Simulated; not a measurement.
## Elastic constants of Ga$_{2}$SbN: input and output

Method: DFT PBE, scalar-relativistic, plane waves, PAW.

Launched with:
```bash
dft run input.yaml --threads 2 --pin off --max-ram 7168MiB --backend cpu --events-out ev --progress --plain --runs-dir out
```

Input (bare energies are in eV):
```yaml
crystal:
  lattice:
    - [1.8507666017, 1.0685405957, 6.7097144599]
    - [-1.8507666017, 1.0685405957, 6.7097144599]
    - [0.0, -2.1370811914, 6.7097144599]
  atoms:
    - { symbol: Ga, position: [0.027028552, 0.027028552, 0.027028552] }
    - { symbol: Ga, position: [0.4799232892, 0.4799232892, 0.4799232892] }
    - { symbol: Sb, position: [0.6190282508, 0.6190282508, 0.6190282508] }
    - { symbol: "N", position: [0.1240199081, 0.1240199081, 0.1240199081] }
basis:
  ecutwfc: 420
kpoints:
  mp_grid: { grid: [12, 12, 12] }
hamiltonian:
  xc: pbe
scf:
  occupations: { method: fermi_dirac, width: 0.15 }
output:
  forces: true
  stress: true
  eigenvalues: true
elastic:
  mode: relaxed_ion
  amplitude: 0.005
  stencil: two_point
```

From the output:
```
--- Elastic constants: 3 strain directions × 2 members + reference (group order 6) ---
  dense FFT box of the reference and of every strained cell: 48×48×48
  strains applied: 11, 33, 23; error gains: componentwise 1.00 (the most a stress slope's error grows in a printed constant), spectral 1.41 (1 for all six strains in a standard setting)
  reference relaxed by the batch: 2 steps; max|allowed force component| 2.66e-4 eV/Å at the deck's positions, 2.69e-5 at the last accepted step, 2.69e-5 by the solve of record
  largest displacement 3.0e-5 Å; the constants are those of the deck's cell at these positions:
  atoms:
    - { symbol: Ga, position: [0.027027466335153027, 0.027027466335153027, 0.027027466335153027] }
    - { symbol: Ga, position: [0.47992480175016344, 0.47992480175016344, 0.47992480175016344] }
    - { symbol: Sb, position: [0.619028637787404, 0.619028637787404, 0.619028637787404] }
    - { symbol: N, position: [0.12401909422727943, 0.12401909422727943, 0.12401909422727943] }
  C = ∂σ_k/∂η_j (tension-positive GPa; Voigt order 11 22 33 23 13 12):
        67.702     39.684     47.221     -3.804      0.000      0.000
        39.684     67.702     47.221      3.804     -0.000     -0.000
        47.275     47.275    113.776     -0.000     -0.000      0.000
        -3.787      3.787     -0.000     16.415      0.000      0.000
        -0.000      0.000      0.000     -0.000     16.415     -3.787
         0.000      0.000      0.000     -0.000     -3.804     14.009
  reference stress σ⁰ (GPa):      0.007      0.007     -0.008     -0.000     -0.000     -0.000
  C* (energy form; C + prestress term) asymmetry max|C*_kj − C*_jk| = 3.871e-2 GPa — a small one proves nothing (zero by symmetry where the batch's group is 432, −43m or m−3m); a large one is finite-difference/SCF noise where every solve ...
  moduli (Voigt/Reuss/Hill, GPa): K = 57.50/53.12/55.31   G = 17.03/15.30/16.17   E = 44.20   ν = 0.367
  mechanically stable: yes (min eigenvalue of sym C = 11.23 GPa)
  strain η (Voigt 11):  stress-route row diagonal C_11 = 67.70 GPa, energy-path curvature d²(F+E_count+ΔE)/dδ²/Ω₀ = 67.75 GPa
         δ    σ_11 (GPa) F (eV) n_scf n_hpsi n_pw
    -5.000e-3      -0.3307      -14433.7490496       8  223742   1570   relax 6 steps, max|allowed force component| 1.06e-5 eV/Å
     5.000e-3       0.3463      -14433.7490155       7  215055   1584   relax 5 steps, max|allowed force component| 1.74e-5 eV/Å
  strain η (Voigt 33):  stress-route row diagonal C_33 = 113.78 GPa, energy-path curvature d²(F+E_count+ΔE)/dδ²/Ω₀ = 113.74 GPa
         δ    σ_33 (GPa) F (eV) n_scf n_hpsi n_pw
    -5.000e-3      -0.5937      -14433.7487164       6   80211   1570   relax 5 steps, max|allowed force component| 1.82e-5 eV/Å
     5.000e-3       0.5441      -14433.7487808       7   85557   1584   relax 4 steps, max|allowed force component| 1.03e-5 eV/Å
  strain η (Voigt 23):  stress-route row diagonal C_44 = 16.41 GPa, energy-path curvature d²(F+E_count+ΔE)/dδ²/Ω₀ = 16.40 GPa
         δ    σ_23 (GPa) F (eV) n_scf n_hpsi n_pw
    -5.000e-3      -0.0833      -14433.7493536       8  222692   1572   relax 7 steps, max|allowed force component| 6.12e-6 eV/Å
     5.000e-3       0.0809      -14433.7493598       8  222480   1573   relax 5 steps, max|allowed force component| 3.77e-6 eV/Å
```

It took 16 min on 2 threads of Intel(R) Xeon(R) 6975P-C (Granite Rapids), with other jobs on the host, peak memory 1.4 GiB.

The cell was built by swapping an element in a database structure (itself possibly hypothetical) and relaxing; it need not be the stable form of this composition. In a metal, frequencies and elastic constants depend on the k mesh and the smearing, soft modes and shear constants most.

The least eigenvalue is 11.2 GPa; in a metal on this mesh the verdict on stability isn't firm within about 20 GPa or a tenth of the bulk modulus.